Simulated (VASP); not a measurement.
# Pd (Fm-3m) in VASP: notebook

The runs below take Pd through single point, with PBE, LDA, PBEsol.

Program: VASP 6.6.1. These are calculated values, not measurements. Logs are shortened: lines on timing, memory, paths and dates and some standing lists are left out, and cuts for length are marked.

### 1 The crystal as given

It takes space group Fm-3m (No. 225, cubic). Conventional cell: a = 3.942 Å, b = 3.942 Å, c = 3.942 Å, α = 90.00°, β = 90.00°, γ = 90.00°. Around Pd (site symmetry m-3m) lie 12 Pd at 2.79 Å.

The cell was built by a generator and needn't be a form met in nature.

### 2 Single point, PBE

The input, INCAR:

```
SYSTEM = Pd
ALGO = Normal
EDIFF = 1E-6
ENCUT = 320
GGA = PE
ISIF = 2
ISMEAR = -1
LASPH = .True.
LCHARG = .False.
LREAL = .False.
LWAVE = .False.
NELM = 100
PREC = Accurate
SIGMA = 0.05
```

The input, KPOINTS:

```
k-points
0
Gamma
  5 5 5
  0 0 0
```

The input, POSCAR:

```
Pd
1.0
    7.8840000000      0.0000000000      0.0000000000
    0.0000000000      7.8840000000      0.0000000000
    0.0000000000      0.0000000000      7.8840000000
Pd
32
Direct
    0.0000000000      0.0000000000      0.0000000000
    0.0000000000      0.0000000000      0.5000000000
    0.0000000000      0.5000000000      0.0000000000
    0.0000000000      0.5000000000      0.5000000000
    0.5000000000      0.0000000000      0.0000000000
    0.5000000000      0.0000000000      0.5000000000
    0.5000000000      0.5000000000      0.0000000000
    0.5000000000      0.5000000000      0.5000000000
    0.0000000000      0.2500000000      0.2500000000
    0.0000000000      0.2500000000      0.7500000000
    0.0000000000      0.7500000000      0.2500000000
    0.0000000000      0.7500000000      0.7500000000
    0.5000000000      0.2500000000      0.2500000000
    0.5000000000      0.2500000000      0.7500000000
    0.5000000000      0.7500000000      0.2500000000
    0.5000000000      0.7500000000      0.7500000000
    0.2500000000      0.0000000000      0.2500000000
    0.2500000000      0.0000000000      0.7500000000
    0.2500000000      0.5000000000      0.2500000000
    0.2500000000      0.5000000000      0.7500000000
    0.7500000000      0.0000000000      0.2500000000
    0.7500000000      0.0000000000      0.7500000000
    0.7500000000      0.5000000000      0.2500000000
    0.7500000000      0.5000000000      0.7500000000
    0.2500000000      0.2500000000      0.0000000000
    0.2500000000      0.2500000000      0.5000000000
    0.2500000000      0.7500000000      0.0000000000
    0.2500000000      0.7500000000      0.5000000000
    0.7500000000      0.2500000000      0.0000000000
    0.7500000000      0.2500000000      0.5000000000
    0.7500000000      0.7500000000      0.0000000000
    0.7500000000      0.7500000000      0.5000000000
```

Potentials or basis: VASP PAW PBE potentials, release 64 (Pd).

On the command line:

```bash
cat potpaw_PBE.64/Pd/POTCAR > POTCAR
mpirun -np 1 vasp_std > vasp.out
```

OUTCAR:

```text
SYSTEM = Pd
   EDIFF = 1E-6
   ENCUT = 320
   GGA = PE
   ISIF = 2
   ISMEAR = -1
   LASPH = .True.
   LREAL = .False.
   NELM = 100
   PREC = Accurate

 ion  position               nearest neighbor table
   1  0.000  0.000  0.000-   9 2.79  10 2.79  11 2.79  12 2.79  17 2.79  18 2.79  21 2.79  22 2.79
                            25 2.79  27 2.79  29 2.79  31 2.79
   2  0.000  0.000  0.500-   9 2.79  10 2.79  11 2.79  12 2.79  17 2.79  18 2.79  21 2.79  22 2.79
                            26 2.79  28 2.79  30 2.79  32 2.79
   3  0.000  0.500  0.000-   9 2.79  10 2.79  11 2.79  12 2.79  19 2.79  20 2.79  23 2.79  24 2.79
                            25 2.79  27 2.79  29 2.79  31 2.79
   4  0.000  0.500  0.500-   9 2.79  10 2.79  11 2.79  12 2.79  19 2.79  20 2.79  23 2.79  24 2.79
                            26 2.79  28 2.79  30 2.79  32 2.79
   5  0.500  0.000  0.000-  13 2.79  14 2.79  15 2.79  16 2.79  17 2.79  18 2.79  21 2.79  22 2.79
                            25 2.79  27 2.79  29 2.79  31 2.79
   6  0.500  0.000  0.500-  13 2.79  14 2.79  15 2.79  16 2.79  17 2.79  18 2.79  21 2.79  22 2.79
                            26 2.79  28 2.79  30 2.79  32 2.79
   7  0.500  0.500  0.000-  13 2.79  14 2.79  15 2.79  16 2.79  19 2.79  20 2.79  23 2.79  24 2.79
                            25 2.79  27 2.79  29 2.79  31 2.79
   8  0.500  0.500  0.500-  13 2.79  14 2.79  15 2.79  16 2.79  19 2.79  20 2.79  23 2.79  24 2.79
                            26 2.79  28 2.79  30 2.79  32 2.79
   9  0.000  0.250  0.250-   1 2.79   2 2.79   3 2.79   4 2.79  17 2.79  19 2.79  21 2.79  23 2.79
[... 33 lines left out ...]
  26  0.250  0.250  0.500-   2 2.79   4 2.79   6 2.79   8 2.79   9 2.79  10 2.79  13 2.79  14 2.79
                            17 2.79  18 2.79  19 2.79  20 2.79
  27  0.250  0.750  0.000-   1 2.79   3 2.79   5 2.79   7 2.79  11 2.79  12 2.79  15 2.79  16 2.79
                            17 2.79  18 2.79  19 2.79  20 2.79
  28  0.250  0.750  0.500-   2 2.79   4 2.79   6 2.79   8 2.79  11 2.79  12 2.79  15 2.79  16 2.79
                            17 2.79  18 2.79  19 2.79  20 2.79
  29  0.750  0.250  0.000-   1 2.79   3 2.79   5 2.79   7 2.79   9 2.79  10 2.79  13 2.79  14 2.79
                            21 2.79  22 2.79  23 2.79  24 2.79
  30  0.750  0.250  0.500-   2 2.79   4 2.79   6 2.79   8 2.79   9 2.79  10 2.79  13 2.79  14 2.79
                            21 2.79  22 2.79  23 2.79  24 2.79
  31  0.750  0.750  0.000-   1 2.79   3 2.79   5 2.79   7 2.79  11 2.79  12 2.79  15 2.79  16 2.79
                            21 2.79  22 2.79  23 2.79  24 2.79
  32  0.750  0.750  0.500-   2 2.79   4 2.79   6 2.79   8 2.79  11 2.79  12 2.79  15 2.79  16 2.79
                            21 2.79  22 2.79  23 2.79  24 2.79

  LATTYP: Found a simple cubic cell.
 ALAT       =     7.8840000000

  Lattice vectors:

 A1 = (   7.8840000000,   0.0000000000,   0.0000000000)
 A2 = (   0.0000000000,   7.8840000000,   0.0000000000)
 A3 = (   0.0000000000,   0.0000000000,   7.8840000000)

Analysis of symmetry for initial positions (statically):
=====================================================================
 Subroutine PRICEL returns following result:

  LATTYP: Found a face centered cubic cell.
 ALAT       =     3.9420000000

  Lattice vectors:

 A1 = (   1.9710000000,  -1.9710000000,   0.0000000000)
 A2 = (   1.9710000000,   0.0000000000,   1.9710000000)
 A3 = (   0.0000000000,  -1.9710000000,   1.9710000000)

  32 primitive cells build up your supercell.

 Routine SETGRP: Setting up the symmetry group for a
 simple cubic supercell.

 Subroutine GETGRP returns: Found 48 space group operations
 (whereof 48 operations were pure point group operations)
 out of a pool of 48 trial point group operations.

The static configuration has the point symmetry O_h .

Analysis of symmetry for dynamics (positions and initial velocities):
=====================================================================
 Subroutine PRICEL returns following result:

  LATTYP: Found a face centered cubic cell.
 ALAT       =     3.9420000000

  Lattice vectors:

 A1 = (   1.9710000000,  -1.9710000000,   0.0000000000)
 A2 = (   1.9710000000,   0.0000000000,   1.9710000000)
 A3 = (   0.0000000000,  -1.9710000000,   1.9710000000)

  32 primitive cells build up your supercell.

 Routine SETGRP: Setting up the symmetry group for a
 simple cubic supercell.

 Subroutine GETGRP returns: Found 48 space group operations
 (whereof 48 operations were pure point group operations)
 out of a pool of 48 trial point group operations.

The dynamic configuration has the point symmetry O_h .

 Subroutine INISYM returns: Found 48 space group operations
 (whereof 48 operations are pure point group operations),
 and found    32 'primitive' translations

----------------------------------------------------------------------------------------

                                     Primitive cell

  volume of cell :      15.3140

  direct lattice vectors                    reciprocal lattice vectors
     1.971000000 -1.971000000  0.000000000     0.253678336 -0.253678336 -0.253678336
     1.971000000  0.000000000  1.971000000     0.253678336  0.253678336  0.253678336
     0.000000000 -1.971000000  1.971000000    -0.253678336 -0.253678336  0.253678336

  length of vectors
     2.787414931  2.787414931  2.787414931     0.439383767  0.439383767  0.439383767

  position of ions in fractional coordinates (direct lattice)
     0.000000000  0.000000000  0.000000000

  ion indices of the primitive-cell ions
   primitive index   ion index
                 1           1

----------------------------------------------------------------------------------------

 KPOINTS: k-points

Automatic generation of k-mesh.
 Grid dimensions read from file:
 generate k-points for:    5    5    5

 Generating k-lattice:

  Cartesian coordinates                     Fractional coordinates (reciprocal lattice)
     0.025367834  0.000000000  0.000000000     0.200000000  0.000000000  0.000000000
     0.000000000  0.025367834  0.000000000     0.000000000  0.200000000  0.000000000
     0.000000000  0.000000000  0.025367834     0.000000000  0.000000000  0.200000000

  Length of vectors
     0.025367834  0.025367834  0.025367834

  Shift w.r.t. Gamma in fractional coordinates (k-lattice)
     0.000000000  0.000000000  0.000000000

 Subroutine IBZKPT returns following result:
 ===========================================

 Found     10 irreducible k-points:

 Following reciprocal coordinates:
            Coordinates               Weight
  0.000000  0.000000  0.000000      1.000000
  0.200000  0.000000  0.000000      6.000000
  0.400000  0.000000  0.000000      6.000000
  0.200000  0.200000  0.000000     12.000000
  0.400000  0.200000  0.000000     24.000000
  0.400000  0.400000  0.000000     12.000000
  0.200000  0.200000  0.200000      8.000000
  0.400000  0.200000  0.200000     24.000000
  0.400000  0.400000  0.200000     24.000000
  0.400000  0.400000  0.400000      8.000000
   k-points           NKPTS =     10   k-points in BZ     NKDIM =     10   number of bands    NBANDS=    192
   number of dos      NEDOS =    301   number of ions     NIONS =     32
   total plane-waves  NPLWV = 110592
   dimension x,y,z NGX =    48 NGY =   48 NGZ =   48
   dimension x,y,z NGXF=    96 NGYF=   96 NGZF=   96
   ions per type =              32
   NGX,Y,Z   is equivalent  to a cutoff of  10.12, 10.12, 10.12 a.u.
   NGXF,Y,Z  is equivalent  to a cutoff of  20.24, 20.24, 20.24 a.u.
 SYSTEM =  Pd
   PREC   = accura    normal or accurate (medium, high low for compatibility)
   ISTART =      0    job   : 0-new  1-cont  2-samecut
   ICHARG =      2    charge: 1-file 2-atom 10-const
   ISPIN  =      1    spin polarized calculation?
   LNONCOLLINEAR =      F non collinear calculations
   LSORBIT =      F    spin-orbit coupling
   LASPH  =      T    aspherical Exc in radial PAW
   ENCUT  =  320.0 eV  23.52 Ry    4.85 a.u.  11.50 11.50 11.50*2*pi/ulx,y,z
   NELM   =    100;   NELMIN=  2; NELMDL= -5     # of ELM steps
   EDIFF  = 0.1E-05   stopping-criterion for ELM
   LREAL  =      F    real-space projection
   EDIFFG = 0.1E-04   stopping-criterion for IOM
   NSW    =      0    number of steps for IOM
   IBRION =     -1    ionic relax: 0-MD 1-quasi-New 2-CG
   NFREE  =      0    steps in history (QN), initial steepest desc. (CG)
   ISIF   =      2    stress and relaxation
   ISYM   =      2    0-nonsym 1-usesym 2-fastsym
   POTIM  = 0.5000    time-step for ionic-motion
   TEBEG  =    0.0;   TEEND  =   0.0 temperature during run
   PSTRESS=    0.0 pullay stress
   NELECT =     320.0000    total number of electrons
   NUPDOWN=      -1.0000    fix difference up-down
   EMIN   =  10.00;   EMAX   =-10.00  energy-range for DOS
   EFERMI =   0.00;   METHOD = LEGACY
   ISMEAR =    -1;   SIGMA  =   0.05  broadening in eV -4-tet -1-fermi 0-gaus
   EFERMI_NEDOS =   21; number of points for ismear=-14 and -15
   IALGO  =     38    algorithm
   IMIX   =      4    mixing-type and parameters
     AMIX     =   0.40;   BMIX     =  1.00
     AMIX_MAG =   1.60;   BMIX_MAG =  1.00
  volume/ion in A,a.u.               =      15.31       103.34
  Fermi-wavevector in a.u.,A,eV,Ry     =   1.420294  2.683966 27.446143  2.017235
  Thomas-Fermi vector in A             =   2.541224
   LORBIT       =      0    0 simple, 1 ext, 2 COOP (PROOUT), +10 PAW based schemes
   GGA     = PE    functional components
   LHFCALC =     F    Hartree Fock is set to
   AEXX    =    0.0000 exact exchange contribution
   IVDW    =     0    specifies the selected vdW correction
   LEPSILON=     F    determine dielectric tensor
   LRPA    =     F    only Hartree local field effects (RPA)
 non-spin polarized calculation
  energy-cutoff  :      320.00
  volume of cell :      490.05
 maximum number of plane-waves:      6403
 NGX is ok and might be reduce to    48
   NGX = 23   NGY = 23   NGZ = 23

 number of electron     319.9999678 magnetization

 Free energy of the ion-electron system (eV)
  ---------------------------------------------------
  ext. energy  EPLUGINS =         0.00000000
  ---------------------------------------------------
  free energy    TOTEN  =      -167.33419648 eV

  energy without entropy =     -166.66700492  energy(sigma->0) =     -167.00060070

 E-fermi :   9.1518     XC(G=0): -12.9544

 val. band max:        9.1485007423   @ k =   0.2000   0.2000   0.2000
 cond. band min:       9.1530731190   @ k =   0.4000   0.4000   0.2000
 fundamental gap:      0.0045723767
 Fermi energy:         9.1518496226

 k-point     1 :       0.0000    0.0000    0.0000
  band No.  band energies     occupation
      1       2.3068      2.00000
      2       4.0821      2.00000
      3       4.0821      2.00000
      4       4.0821      2.00000
      5       4.1528      2.00000
      6       4.1528      2.00000
[... 1739 lines left out ...]
    171      11.4220      0.00000
    172      12.0882      0.00000
 [bands above 172 left out]

------------------------ aborting loop because EDIFF is reached ----------------------------------------

  FORCE on cell =-STRESS in cart. coord.  units (eV):
  Direction    XX          YY          ZZ          XY          YZ          ZX
  --------------------------------------------------------------------------------------
  -------------------------------------------------------------------------------------
  Total       -2.5712526     -2.5712526     -2.5712526      0.0000000     -0.0000000      0.0000000
  in kB       -8.4065051     -8.4065051     -8.4065051      0.0000000     -0.0000000      0.0000000
  external PRESSURE =      -8.4065051 kB  Pullay stress =       0.0000000 kB

 VOLUME and BASIS-vectors are now :
 -----------------------------------------------------------------------------
  energy-cutoff  :      320.00
  volume of cell :      490.05
      direct lattice vectors                 reciprocal lattice vectors
     7.884000000  0.000000000  0.000000000     0.126839168  0.000000000  0.000000000
     0.000000000  7.884000000  0.000000000     0.000000000  0.126839168  0.000000000
     0.000000000  0.000000000  7.884000000     0.000000000  0.000000000  0.126839168

 POSITION                                       TOTAL-FORCE (eV/Angst)
 -----------------------------------------------------------------------------------
      0.00000      0.00000      0.00000        -0.000000      0.000000     -0.000000
      0.00000      0.00000      3.94200         0.000000     -0.000000      0.000000
      0.00000      3.94200      0.00000         0.000000      0.000000      0.000000
      0.00000      3.94200      3.94200         0.000000      0.000000     -0.000000
      3.94200      0.00000      0.00000         0.000000      0.000000      0.000000
      3.94200      0.00000      3.94200         0.000000     -0.000000     -0.000000
[... 24 lines left out ...]
      5.91300      5.91300      0.00000        -0.000000     -0.000000     -0.000000
      5.91300      5.91300      3.94200        -0.000000      0.000000      0.000000
 -----------------------------------------------------------------------------------
    total drift:                                0.000000     -0.000000      0.000000

  FREE ENERGIE OF THE ION-ELECTRON SYSTEM (eV)
  ---------------------------------------------------
  free  energy   TOTEN  =      -167.3341964808 eV

  energy  without entropy=     -166.6670049155  energy(sigma->0) =     -167.00060070
```

Wall time 5.4 min (1 thread of Intel Xeon 6975P-C (Granite Rapids), shared host); peak memory 0.5 GiB.

Results:

```yaml
Free_energy: -167.3342 eV
Pressure: -0.8 GPa
Band_gap_on_the_k_mesh: none (metal or under the smearing width)
```

### 3 Single point, LDA

This run uses another cell than the first one, of 14.16 Å³/atom, 0.924 times its volume.

The input, INCAR:

```
PREC = Accurate
ENCUT = 320
EDIFF = 1E-7
ISMEAR = -1
SIGMA = 0.05
LREAL = False
LASPH = True
NELM = 100
ALGO = Normal
ISIF = 2
LWAVE = False
LCHARG = True
LELF = True
LVHAR = True
```

The input, KPOINTS:

```
regular mesh
0
Gamma
  5 5 5
```

POSCAR, as its differences from that of step 2:

```diff
@@ -2,5 +2,5 @@
 1.0
-    7.8840000000      0.0000000000      0.0000000000
-    0.0000000000      7.8840000000      0.0000000000
-    0.0000000000      0.0000000000      7.8840000000
+    7.6800000000      0.0000000000      0.0000000000
+    0.0000000000      7.6800000000      0.0000000000
+    0.0000000000      0.0000000000      7.6800000000
 Pd
```

Potentials or basis: VASP PAW LDA potentials, release 64 (Pd).

On the command line:

```bash
cat potpaw_LDA.64/Pd/POTCAR > POTCAR
mpirun -np 1 vasp_std > vasp.out
```

Wall time 7.8 min (1 thread of Intel Xeon Platinum 8488C (Sapphire Rapids), shared host); peak memory 0.42 GiB.

It converged, with:

| Item | Value |
| --- | --- |
| Free energy | -208.2992 eV |
| Pressure | -0.7 GPa |
| Band gap on the k mesh | none (metal or under the smearing width) |

Levels at points of the mesh, in eV from the Fermi level:
| k point | band 157 | band 158 | band 159 | band 160 | band 161 | band 162 |
| --- | --- | --- | --- | --- | --- | --- |
| (0.00, 0.00, 0.00) | 0.33 | 0.33 | 0.33 | 0.33 | 0.33 | 0.33 |

### 4 Single point, PBEsol

This run uses another cell than the first one, of 14.54 Å³/atom, 0.949 times its volume.

The input, INCAR:

```
PREC = Accurate
ENCUT = 320
EDIFF = 1E-6
ISMEAR = -1
SIGMA = 0.05
LREAL = F
LASPH = T
NELM = 60
ALGO = Fast
ISIF = 2
LWAVE = F
LCHARG = F
GGA = PS
```

The input, KPOINTS:

```
Automatic mesh
0
Gamma
  5 5 5
```

POSCAR, as its differences from that of step 3:

```diff
@@ -2,5 +2,5 @@
 1.0
-    7.6800000000      0.0000000000      0.0000000000
-    0.0000000000      7.6800000000      0.0000000000
-    0.0000000000      0.0000000000      7.6800000000
+    7.7480000000      0.0000000000      0.0000000000
+    0.0000000000      7.7480000000      0.0000000000
+    0.0000000000      0.0000000000      7.7480000000
 Pd
```

Potentials or basis: VASP PAW PBE potentials, release 64 (Pd).

On the command line:

```bash
cat potpaw_PBE.64/Pd/POTCAR > POTCAR
mpirun -np 1 vasp_std > vasp.out
```

Wall time 12 min (1 thread of Intel Xeon Platinum 8259CL at 2.50GHz (Skylake/Cascade Lake), shared host); peak memory 0.48 GiB.

The run converged. Its results:

```yaml
Free_energy: -191.1990 eV
Pressure: -0.9 GPa
Band_gap_on_the_k_mesh: none (metal or under the smearing width)
```

Levels at points of the mesh, in eV from the Fermi level:
| k point | band 156 | band 157 | band 158 | band 159 | band 160 | band 161 | band 162 | band 163 |
| --- | --- | --- | --- | --- | --- | --- | --- | --- |
| (0.00, 0.00, 0.00) | 0.31 | 0.31 | 0.31 | 0.31 | 0.31 | 0.31 | 0.31 | 0.31 |

Caveat: the PAW data sets were made with another functional, which shifts forces and pressure a little.

### 5 Summary

```tsv
level	potentials or basis	cell	further INCAR settings	gap on the mesh (eV)	pressure (GPa)
PBE	VASP PAW PBE potentials, release 64 (Pd)	Fm-3m, 15.31 Å³/atom	ALGO = Normal; EDIFF = 1e-06	none	-0.8
LDA	VASP PAW LDA potentials, release 64 (Pd)	Fm-3m, 14.16 Å³/atom	ALGO = Normal; EDIFF = 1e-07	none	-0.7
PBEsol	VASP PAW PBE potentials, release 64 (Pd)	Fm-3m, 14.54 Å³/atom	ALGO = Fast; EDIFF = 1e-06	none	-0.9
```

Alike in all rows: task single point; no spin polarisation; k mesh 5 × 5 × 5; cutoff (eV) 320; smearing fermi-dirac 0.05 eV.

Caveats: the PAW data sets were made with another functional, which shifts forces and pressure a little (some runs).

Absolute energies hang on the potentials; compare differences alone.
